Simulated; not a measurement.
BaGe3: energy above relaxed cell and pressure against volume per atom

Plane-wave density functional theory, PAW datasets, Gaussian smearing 0.05 eV: one cell in which all forces lie under 0.002 eV/angstrom; stress (xx yy zz yz xz xy) and pressure positive in compression; site moments are of spin alone; formation energy from the elements run alike, uncorrected. The results are calculated, by an electronic-structure code.

Cell of the first row (space group Pm-3m, No. 221):
```
BaGe3
1.0
      4.5480     0.0000     0.0000
      0.0000     4.5480     0.0000
      0.0000     0.0000     4.5480
Ba Ge
1 3
Direct
  0.00000 0.00000 0.00000
  0.00000 0.50000 0.50000
  0.50000 0.50000 0.00000
  0.50000 0.00000 0.50000
```

Settings of every row: paw set soft_2; functional PBE; spin treatment none; moment partition spheres; spin axis none; wave cutoff 420 eV; k mesh 8x8x8; SCF start atoms; lower state search light; symmetry use detected.

Atom first moment, atom hubbard u: 0 on all atoms.

Limits: no spin-orbit coupling, which can matter with elements this heavy; the cell comes from a prototype or a list of computed structures and needn't be the stable phase.

```
row  volume per atom (Å³)  energy above relaxed cell (meV per atom)  pressure (GPa)  formation energy (eV per atom)
  1                23.517                                      12.1           2.990                         -0.0521
  2                23.891                                       6.2           2.082                          -0.058
  3                24.389                                      1.48           0.983                         -0.0627
  4                24.745                                      0.11           0.268                         -0.0641
  5                24.844                                      0.01           0.079                         -0.0642
  6                24.886                                         0           0.000                         -0.0642
  7                25.384                                      1.42          -0.877                         -0.0628
  8                25.882                                         ?               ?                               ?
  9                26.628                                     15.62          -2.678                         -0.0486
 10                27.375                                     30.16          -3.542                          -0.034
```

Question: what energy above relaxed cell and pressure should row 8 give?

Worked fit of energy above relaxed cell. Take u = (V_r/V)^(2/3) − 1 with V_r = 24.844 Å³ an atom, which is twice the finite (Eulerian) strain; such expansions in the strain, on which the Birch-Murnaghan equation of state is built, carry the rest volume and the bulk modulus. The shown rows have u = 0.03727, 0.02642, 0.0124, 0.00267, 0, -0.00113, -0.01423, -0.04518, -0.06263. Least squares give energy above relaxed cell = 0.013 + 16.27 × u + 8149.2 × u² + 3239 × u³ meV per atom; a parabola predicts inner rows, each left out in turn, worse (root mean square 0.089 against 0.011 meV per atom). The rows lie off it by -0.01, 0.01, 0.01, 0.00, 0.00, -0.01, 0.00, 0.01, 0.00. Its lowest point lies at u = -0.0010, or V = 24.88 Å³ an atom, and the curvature there gives the bulk modulus at fixed shape and fractions, B = (4/9)(1 + u)² E″(u)/V = 46.5 GPa. The withheld row has u = -0.02692, so the fit gives 0.013 + 16.27 × (-0.02692) + 8149.2 × (-0.02692)² + 3239 × (-0.02692)³ = 5.42 meV per atom.

The calculation gave 5.42 meV per atom. The fit meets it to the printed digit.

Worked fit of pressure. Take u = (V_r/V)^(2/3) − 1 with V_r = 24.844 Å³ an atom, which is twice the finite (Eulerian) strain; such expansions in the strain, on which the Birch-Murnaghan equation of state is built, carry the rest volume and the bulk modulus. The shown rows have u = 0.03727, 0.02642, 0.0124, 0.00267, 0, -0.00113, -0.01423, -0.04518, -0.06263. Least squares give pressure = 0.0798 + 70.087 × u + 208.19 × u² + 195.8 × u³ GPa; a parabola predicts inner rows, each left out in turn, worse (root mean square 0.0058 against 0.0026 GPa). The rows lie off it by -0.001, 0.002, 0.002, 0.000, -0.001, -0.001, -0.001, 0.002, -0.001. The pressure vanishes at u = -0.0011, or V = 24.89 Å³ an atom, and there the bulk modulus at fixed shape and fractions is B = −V dP/dV = (2/3)(1 + u) dP/du = 46.4 GPa. The withheld row has u = -0.02692, so the fit gives 0.0798 + 70.087 × (-0.02692) + 208.19 × (-0.02692)² + 195.8 × (-0.02692)³ = -1.660 GPa.

The calculation gave -1.660 GPa. The fit meets it to the printed digit.

The other values of row 8: formation energy -0.0588 eV per atom.

Cost: 10 timed runs behind this (PBE single point; inputs of 4 atoms) took 2.4 to 3.6 s of wall time each (median 2.5 s), on 2 threads of Arm Neoverse V2. Launch command: `dft run input.yaml --threads 2 --pin off --max-ram 2662MiB --backend cpu --events-out ev --progress --plain --runs-dir out`. The hosts were shared, and the program was a development build.
